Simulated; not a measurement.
The calculation used an electronic-structure code, DFT PBE, scalar-relativistic, plane waves, PAW. All cells share a 420 eV cutoff and Γ-centred k meshes spaced at most about 0.3 Å⁻¹ (about 0.25 or finer for metals, 2π included). No spin polarisation in the final relaxations.

Temperature and zero-point effects are left out.

Compare these two cells of LuAs, each relaxed at this level.

A.

```cif
data_structure
_symmetry_space_group_name_H-M 'Pm-3m'
_symmetry_Int_Tables_number 221
_cell_length_a 3.5118
_cell_length_b 3.5118
_cell_length_c 3.5118
_cell_angle_alpha 90.000
_cell_angle_beta 90.000
_cell_angle_gamma 90.000
_cell_volume 43.31
loop_
_atom_site_label
_atom_site_type_symbol
_atom_site_symmetry_multiplicity
_atom_site_Wyckoff_symbol
_atom_site_fract_x
_atom_site_fract_y
_atom_site_fract_z
_atom_site_occupancy
Lu1 Lu 1 b 0.50000 0.50000 0.50000 1
As1 As 1 a 0.00000 0.00000 0.00000 1
```

B.

```cif
data_structure
_symmetry_space_group_name_H-M 'F-43m'
_symmetry_Int_Tables_number 216
_cell_length_a 6.3504
_cell_length_b 6.3504
_cell_length_c 6.3504
_cell_angle_alpha 90.000
_cell_angle_beta 90.000
_cell_angle_gamma 90.000
_cell_volume 256.10
loop_
_atom_site_label
_atom_site_type_symbol
_atom_site_symmetry_multiplicity
_atom_site_Wyckoff_symbol
_atom_site_fract_x
_atom_site_fract_y
_atom_site_fract_z
_atom_site_occupancy
Lu1 Lu 4 a 0.00000 0.00000 0.00000 1
As1 As 4 d 0.25000 0.25000 0.75000 1
```

Problem. Which would you expect to be lower, and how large is the difference?

Solution. B is lower, by 7 meV/atom. A has the caesium chloride type, space group Pm-3m (No. 221), 21.7 Å³/atom and no gap on its mesh; B has the zinc blende type, space group F-43m (No. 216), 32.0 Å³/atom and a gap of 1.67 eV. Counting As atoms around Lu (those within 1.25 times the shortest such distance or 1.15 times the sum of covalent radii, 1.27 where that leaves under three), A has Lu 8 and B has Lu 4. The lower one is the more open, so pressure narrows the difference. In A, around Lu lie 8 As at 3.04 Å and 6 Lu at 3.51 Å; around As lie 8 Lu at 3.04 Å and 6 As at 3.51 Å. In B, Lu has 4 As at 2.75 Å; As is surrounded by 4 Lu at 2.75 Å. Both come from invented guesses.

The k mesh leaves some 4 meV/atom of noise in the energy of each metallic cell. Kohn–Sham gaps at this level usually fall short of measured ones. Cells relaxed within their symmetry can be saddle points.

Time and hardware: of two of the runs behind this (PBE cell relaxation; inputs of 2 atoms), the shorter took 28 s of wall time and the longer 32 s, on one thread of Intel Xeon Platinum 8375C (Ice Lake). Launch command: `dft run input.yaml --threads 1 --pin off --max-ram 2560MiB --backend cpu --events-out ev --progress --plain --runs-dir out`. The hosts were shared, so the times are rough. The program was a development build.
